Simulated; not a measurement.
This is a relaxation of cell and atoms with the program on B₂O₃ in the corundum structure; the level of theory is PBEsol. The start is a rough guess from atomic radii.

```yaml
crystal:
  lattice:
    - [1.837725, 1.0610110234, 3.332408]
    - [-1.837725, 1.0610110234, 3.332408]
    - [0.0, -2.1220220469, 3.332408]
  atoms:
    - { symbol: B, position: [0.855, 0.855, 0.855] }
    - { symbol: B, position: [0.355, 0.355, 0.355] }
    - { symbol: B, position: [0.145, 0.145, 0.145] }
    - { symbol: B, position: [0.645, 0.645, 0.645] }
    - { symbol: O, position: [0.445, 0.055, 0.75] }
    - { symbol: O, position: [0.055, 0.75, 0.445] }
    - { symbol: O, position: [0.555, 0.945, 0.25] }
    - { symbol: O, position: [0.25, 0.555, 0.945] }
    - { symbol: O, position: [0.945, 0.25, 0.555] }
    - { symbol: O, position: [0.75, 0.445, 0.055] }
kpoints:
  mp_grid: { grid: [8, 8, 8] }
hamiltonian:
  xc: pbesol
scf:
  occupations: { method: fermi_dirac, width: 0.03 }
relax:
  f_tol: 0.01
  cell: {}
  max_steps: 120
```

Of the 53 recorded frames of the trajectory, 15 are shown, each with positions in Å and forces in eV/Å. Some frames, the last among them, repeat a geometry solved again on a basis re-selected at its cell; pressure is positive in compression.

Step 1: energy 0.0 meV/atom from step 1, largest force component 3.611 eV/Å, pressure +292.01 GPa
```xyz
10
Lattice="1.8377 1.0610 3.3324 -1.8377 1.0610 3.3324 0.0000 -2.1220 3.3324" Properties=species:S:1:pos:R:3:forces:R:3 pbc="T T T"
B     0.0000    0.0000    8.5476    0.0000    0.0000    0.5627
B     0.0000    0.0000    3.5490    0.0000    0.0000    0.5627
B     0.0000    0.0000    1.4496    0.0000    0.0000   -0.5627
B     0.0000    0.0000    6.4482    0.0000    0.0000   -0.5627
O     0.7167   -1.0610    4.1655   -3.6109    0.0000    0.0000
O    -1.2772   -0.0902    4.1655    1.8054    3.1271    0.0000
O    -0.7167    1.0610    5.8317    3.6109    0.0000    0.0000
O    -0.5605   -1.1512    5.8317   -1.8054    3.1271    0.0000
O     1.2772    0.0902    5.8317   -1.8054   -3.1271    0.0000
O     0.5605    1.1512    4.1655    1.8054   -3.1271    0.0000
```

Step 2: energy -737.7 meV/atom from step 1, largest force component 2.096 eV/Å, pressure +144.56 GPa
```xyz
10
Lattice="1.9157 1.1060 3.4958 -1.9157 1.1060 3.4958 0.0000 -2.2120 3.4958" Properties=species:S:1:pos:R:3:forces:R:3 pbc="T T T"
B     0.0000    0.0000    8.9581    0.0000    0.0000    0.8180
B     0.0000    0.0000    3.7144    0.0000    0.0000    0.8180
B     0.0000    0.0000    1.5294    0.0000    0.0000   -0.8180
B     0.0000    0.0000    6.7731    0.0000    0.0000   -0.8180
O     0.7338   -1.1060    4.3698   -2.0958    0.0000    0.0000
O    -1.3247   -0.0825    4.3698    1.0479    1.8150    0.0000
O    -0.7338    1.1060    6.1177    2.0958    0.0000    0.0000
O    -0.5909   -1.1885    6.1177   -1.0479    1.8150    0.0000
O     1.3247    0.0825    6.1177   -1.0479   -1.8150    0.0000
O     0.5909    1.1885    4.3698    1.0479   -1.8150    0.0000
```

Step 3: energy -1092.4 meV/atom from step 1, largest force component 1.069 eV/Å, pressure +43.21 GPa
```xyz
10
Lattice="1.9977 1.1534 3.6584 -1.9977 1.1534 3.6584 0.0000 -2.3068 3.6584" Properties=species:S:1:pos:R:3:forces:R:3 pbc="T T T"
B     0.0000    0.0000    9.3754    0.0000    0.0000    1.0690
B     0.0000    0.0000    3.8878    0.0000    0.0000    1.0690
B     0.0000    0.0000    1.5998    0.0000    0.0000   -1.0690
B     0.0000    0.0000    7.0875    0.0000    0.0000   -1.0690
O     0.7471   -1.1534    4.5730   -0.8971    0.0000    0.0000
O    -1.3724   -0.0703    4.5730    0.4485    0.7769    0.0000
O    -0.7471    1.1534    6.4022    0.8971    0.0000    0.0000
O    -0.6253   -1.2237    6.4022   -0.4485    0.7769    0.0000
O     1.3724    0.0703    6.4022   -0.4485   -0.7769    0.0000
O     0.6253    1.2237    4.5730    0.4485   -0.7769    0.0000
```

Step 4: energy -1173.2 meV/atom from step 1, largest force component 0.842 eV/Å, pressure +18.01 GPa
```xyz
10
Lattice="2.0304 1.1723 3.7141 -2.0304 1.1723 3.7141 0.0000 -2.3445 3.7141" Properties=species:S:1:pos:R:3:forces:R:3 pbc="T T T"
B     0.0000    0.0000    9.5944    0.0000    0.0000    0.8421
B     0.0000    0.0000    4.0232    0.0000    0.0000    0.8421
B     0.0000    0.0000    1.5479    0.0000    0.0000   -0.8421
B     0.0000    0.0000    7.1191    0.0000    0.0000   -0.8421
O     0.7355   -1.1723    4.6426   -0.5102    0.0000    0.0000
O    -1.3830   -0.0508    4.6426    0.2551    0.4418    0.0000
O    -0.7355    1.1723    6.4997    0.5102    0.0000    0.0000
O    -0.6474   -1.2231    6.4997   -0.2551    0.4418    0.0000
O     1.3830    0.0508    6.4997   -0.2551   -0.4418    0.0000
O     0.6474    1.2231    4.6426    0.2551   -0.4418    0.0000
```

Step 5: energy -1258.9 meV/atom from step 1, largest force component 1.187 eV/Å, pressure +0.86 GPa
```xyz
10
Lattice="2.0526 1.1851 3.8576 -2.0526 1.1851 3.8576 0.0000 -2.3701 3.8576" Properties=species:S:1:pos:R:3:forces:R:3 pbc="T T T"
B     0.0000    0.0000   10.0981    0.0000    0.0000    1.1869
B     0.0000    0.0000    4.3116    0.0000    0.0000    1.1869
B     0.0000    0.0000    1.4748    0.0000    0.0000   -1.1869
B     0.0000    0.0000    7.2613    0.0000    0.0000   -1.1869
O     0.7066   -1.1851    4.8221   -0.6721    0.0000    0.0000
O    -1.3796   -0.0194    4.8221    0.3360    0.5820    0.0000
O    -0.7066    1.1851    6.7509    0.6721    0.0000    0.0000
O    -0.6730   -1.2044    6.7509   -0.3360    0.5820    0.0000
O     1.3796    0.0194    6.7509   -0.3360   -0.5820    0.0000
O     0.6730    1.2044    4.8221    0.3360   -0.5820    0.0000
```

Step 6: energy -1419.3 meV/atom from step 1, largest force component 1.224 eV/Å, pressure +4.53 GPa
```xyz
10
Lattice="2.0724 1.1965 4.0203 -2.0724 1.1965 4.0203 0.0000 -2.3930 4.0203" Properties=species:S:1:pos:R:3:forces:R:3 pbc="T T T"
B     0.0000    0.0000   10.7515    0.0000    0.0000    1.2239
B     0.0000    0.0000    4.7211    0.0000    0.0000    1.2239
B     0.0000    0.0000    1.3093    0.0000    0.0000   -1.2239
B     0.0000    0.0000    7.3398    0.0000    0.0000   -1.2239
O     0.6489   -1.1965    5.0254   -0.5023    0.0000    0.0000
O    -1.3607    0.0363    5.0254    0.2512    0.4350    0.0000
O    -0.6489    1.1965    7.0355    0.5023    0.0000    0.0000
O    -0.7118   -1.1602    7.0355   -0.2512    0.4350    0.0000
O     1.3607   -0.0363    7.0355   -0.2512   -0.4350    0.0000
O     0.7118    1.1602    5.0254    0.2512   -0.4350    0.0000
```

Step 7: energy -1467.7 meV/atom from step 1, largest force component 0.823 eV/Å, pressure +4.86 GPa
```xyz
10
Lattice="2.0932 1.2085 4.1829 -2.0932 1.2085 4.1829 0.0000 -2.4170 4.1829" Properties=species:S:1:pos:R:3:forces:R:3 pbc="T T T"
B     0.0000    0.0000   11.4237    0.0000    0.0000   -0.8227
B     0.0000    0.0000    5.1494    0.0000    0.0000   -0.8227
B     0.0000    0.0000    1.1249    0.0000    0.0000    0.8227
B     0.0000    0.0000    7.3992    0.0000    0.0000    0.8227
O     0.5937   -1.2085    5.2286    0.5167    0.0000    0.0000
O    -1.3434    0.0901    5.2286   -0.2583   -0.4475    0.0000
O    -0.5937    1.2085    7.3200   -0.5167    0.0000    0.0000
O    -0.7498   -1.1184    7.3200    0.2583   -0.4475    0.0000
O     1.3434   -0.0901    7.3200    0.2583    0.4475    0.0000
O     0.7498    1.1184    5.2286   -0.2583    0.4475    0.0000
```

Step 46: energy -2122.3 meV/atom from step 1, largest force component 0.000 eV/Å, pressure +0.04 GPa
```xyz
10
Lattice="2.1871 1.2628 6.4070 -2.1871 1.2628 6.4070 0.0000 -2.5255 6.4070" Properties=species:S:1:pos:R:3:forces:R:3 pbc="T T T"
B     0.0000    0.0000   17.6050    0.0000    0.0000   -0.0001
B     0.0000    0.0000    7.9944    0.0000    0.0000   -0.0001
B     0.0000    0.0000    1.6162    0.0000    0.0000    0.0001
B     0.0000    0.0000   11.2267    0.0000    0.0000    0.0001
O     0.5328   -1.2628    8.0088    0.0002    0.0000    0.0000
O    -1.3600    0.1700    8.0088   -0.0001   -0.0002    0.0000
O    -0.5328    1.2628   11.2123   -0.0002    0.0000    0.0000
O    -0.8272   -1.0928   11.2123    0.0001   -0.0002    0.0000
O     1.3600   -0.1700   11.2123    0.0001    0.0002    0.0000
O     0.8272    1.0928    8.0088   -0.0001    0.0002    0.0000
```

Step 47: energy -2121.9 meV/atom from step 1, largest force component 0.001 eV/Å, pressure +0.01 GPa
```xyz
10
Lattice="2.1872 1.2628 6.4528 -2.1872 1.2628 6.4528 0.0000 -2.5256 6.4528" Properties=species:S:1:pos:R:3:forces:R:3 pbc="T T T"
B     0.0000    0.0000   17.7313    0.0000    0.0000   -0.0005
B     0.0000    0.0000    8.0521    0.0000    0.0000   -0.0005
B     0.0000    0.0000    1.6270    0.0000    0.0000    0.0005
B     0.0000    0.0000   11.3062    0.0000    0.0000    0.0005
O     0.5326   -1.2628    8.0660    0.0006    0.0000    0.0000
O    -1.3599    0.1701    8.0660   -0.0003   -0.0005    0.0000
O    -0.5326    1.2628   11.2924   -0.0006    0.0000    0.0000
O    -0.8273   -1.0927   11.2924    0.0003   -0.0005    0.0000
O     1.3599   -0.1701   11.2924    0.0003    0.0005    0.0000
O     0.8273    1.0927    8.0660   -0.0003    0.0005    0.0000
```

Step 48: energy -2121.8 meV/atom from step 1, largest force component 0.000 eV/Å, pressure 0.00 GPa
```xyz
10
Lattice="2.1872 1.2628 6.4599 -2.1872 1.2628 6.4599 0.0000 -2.5256 6.4599" Properties=species:S:1:pos:R:3:forces:R:3 pbc="T T T"
B     0.0000    0.0000   17.7509    0.0000    0.0000    0.0001
B     0.0000    0.0000    8.0611    0.0000    0.0000    0.0001
B     0.0000    0.0000    1.6288    0.0000    0.0000   -0.0001
B     0.0000    0.0000   11.3186    0.0000    0.0000   -0.0001
O     0.5326   -1.2628    8.0749    0.0003    0.0000    0.0000
O    -1.3599    0.1701    8.0749   -0.0001   -0.0002    0.0000
O    -0.5326    1.2628   11.3048   -0.0003    0.0000    0.0000
O    -0.8273   -1.0927   11.3048    0.0001   -0.0002    0.0000
O     1.3599   -0.1701   11.3048    0.0001    0.0002    0.0000
O     0.8273    1.0927    8.0749   -0.0001    0.0002    0.0000
```

Step 49: energy -2122.4 meV/atom from step 1, largest force component 0.000 eV/Å, pressure +0.03 GPa
```xyz
10
Lattice="2.1872 1.2628 6.4599 -2.1872 1.2628 6.4599 0.0000 -2.5256 6.4599" Properties=species:S:1:pos:R:3:forces:R:3 pbc="T T T"
B     0.0000    0.0000   17.7509    0.0000    0.0000    0.0001
B     0.0000    0.0000    8.0611    0.0000    0.0000    0.0001
B     0.0000    0.0000    1.6288    0.0000    0.0000   -0.0001
B     0.0000    0.0000   11.3186    0.0000    0.0000   -0.0001
O     0.5326   -1.2628    8.0749    0.0003    0.0000    0.0000
O    -1.3599    0.1701    8.0749   -0.0002   -0.0003    0.0000
O    -0.5326    1.2628   11.3048   -0.0003    0.0000    0.0000
O    -0.8273   -1.0927   11.3048    0.0002   -0.0003    0.0000
O     1.3599   -0.1701   11.3048    0.0002    0.0003    0.0000
O     0.8273    1.0927    8.0749   -0.0002    0.0003    0.0000
```

Step 50: energy -2122.1 meV/atom from step 1, largest force component 0.000 eV/Å, pressure 0.00 GPa
```xyz
10
Lattice="2.1872 1.2628 6.4897 -2.1872 1.2628 6.4897 0.0000 -2.5256 6.4897" Properties=species:S:1:pos:R:3:forces:R:3 pbc="T T T"
B     0.0000    0.0000   17.8332    0.0000    0.0000   -0.0003
B     0.0000    0.0000    8.0987    0.0000    0.0000   -0.0003
B     0.0000    0.0000    1.6358    0.0000    0.0000    0.0003
B     0.0000    0.0000   11.3704    0.0000    0.0000    0.0003
O     0.5326   -1.2628    8.1121   -0.0002    0.0000    0.0000
O    -1.3599    0.1702    8.1121    0.0001    0.0002    0.0000
O    -0.5326    1.2628   11.3570    0.0002    0.0000    0.0000
O    -0.8273   -1.0926   11.3570   -0.0001    0.0002    0.0000
O     1.3599   -0.1702   11.3570   -0.0001   -0.0002    0.0000
O     0.8273    1.0926    8.1121    0.0001   -0.0002    0.0000
```

Step 51: energy -2122.4 meV/atom from step 1, largest force component 0.000 eV/Å, pressure +0.01 GPa
```xyz
10
Lattice="2.1872 1.2628 6.4897 -2.1872 1.2628 6.4897 0.0000 -2.5256 6.4897" Properties=species:S:1:pos:R:3:forces:R:3 pbc="T T T"
B     0.0000    0.0000   17.8332    0.0000    0.0000   -0.0003
B     0.0000    0.0000    8.0987    0.0000    0.0000   -0.0003
B     0.0000    0.0000    1.6358    0.0000    0.0000    0.0003
B     0.0000    0.0000   11.3704    0.0000    0.0000    0.0003
O     0.5326   -1.2628    8.1121   -0.0002    0.0000    0.0000
O    -1.3599    0.1702    8.1121    0.0001    0.0002    0.0000
O    -0.5326    1.2628   11.3570    0.0002    0.0000    0.0000
O    -0.8273   -1.0926   11.3570   -0.0001    0.0002    0.0000
O     1.3599   -0.1702   11.3570   -0.0001   -0.0002    0.0000
O     0.8273    1.0926    8.1121    0.0001   -0.0002    0.0000
```

Step 52: energy -2122.2 meV/atom from step 1, largest force component 0.001 eV/Å, pressure 0.00 GPa
```xyz
10
Lattice="2.1873 1.2628 6.5089 -2.1873 1.2628 6.5089 0.0000 -2.5256 6.5089" Properties=species:S:1:pos:R:3:forces:R:3 pbc="T T T"
B     0.0000    0.0000   17.8862    0.0000    0.0000    0.0006
B     0.0000    0.0000    8.1229    0.0000    0.0000    0.0006
B     0.0000    0.0000    1.6405    0.0000    0.0000   -0.0006
B     0.0000    0.0000   11.4038    0.0000    0.0000   -0.0006
O     0.5325   -1.2628    8.1361   -0.0003    0.0000    0.0000
O    -1.3599    0.1702    8.1361    0.0002    0.0003    0.0000
O    -0.5326    1.2628   11.3906    0.0003    0.0000    0.0000
O    -0.8274   -1.0926   11.3906   -0.0002    0.0003    0.0000
O     1.3599   -0.1702   11.3906   -0.0002   -0.0003    0.0000
O     0.8274    1.0926    8.1361    0.0002   -0.0003    0.0000
```

Step 53: energy -2122.4 meV/atom from step 1, largest force component 0.001 eV/Å, pressure +0.01 GPa
```xyz
10
Lattice="2.1873 1.2628 6.5089 -2.1873 1.2628 6.5089 0.0000 -2.5256 6.5089" Properties=species:S:1:pos:R:3:forces:R:3 pbc="T T T"
B     0.0000    0.0000   17.8862    0.0000    0.0000    0.0006
B     0.0000    0.0000    8.1229    0.0000    0.0000    0.0006
B     0.0000    0.0000    1.6405    0.0000    0.0000   -0.0006
B     0.0000    0.0000   11.4038    0.0000    0.0000   -0.0006
O     0.5325   -1.2628    8.1361   -0.0003    0.0000    0.0000
O    -1.3599    0.1702    8.1361    0.0001    0.0003    0.0000
O    -0.5326    1.2628   11.3906    0.0003    0.0000    0.0000
O    -0.8274   -1.0926   11.3906   -0.0001    0.0003    0.0000
O     1.3599   -0.1702   11.3906   -0.0001   -0.0003    0.0000
O     0.8274    1.0926    8.1361    0.0001   -0.0003    0.0000
```

In 43 steps the volume changed by +176.7 %; between the first SCF and the last, each on a basis chosen for its cell, the energy fell by 2122 meV an atom. Final cell: space group R-3c (No. 167), trigonal; a = 4.375 Å, c = 19.527 Å in the conventional setting, 10.79 Å³ an atom. B has 3 O at 1.37 Å; O has 2 B at 1.37 Å.

Command: `dft run input.yaml --threads 4 --pin off --max-ram 4608MiB --backend cpu --events-out ev --progress --plain --runs-dir out`.

**Question.** It ran on 4 threads of Intel(R) Xeon(R) Platinum 8259CL CPU @ 2.50GHz (Skylake/Cascade Lake) (shared host), load about 0.4 per core. About how long did it take, and what peak of host memory did it reach?

**Answer.** About 110 s, with a peak of 0.67 GiB.

Values at 0 K without nuclear motion; spin polarisation is off, and the phase may be a hypothetical one.
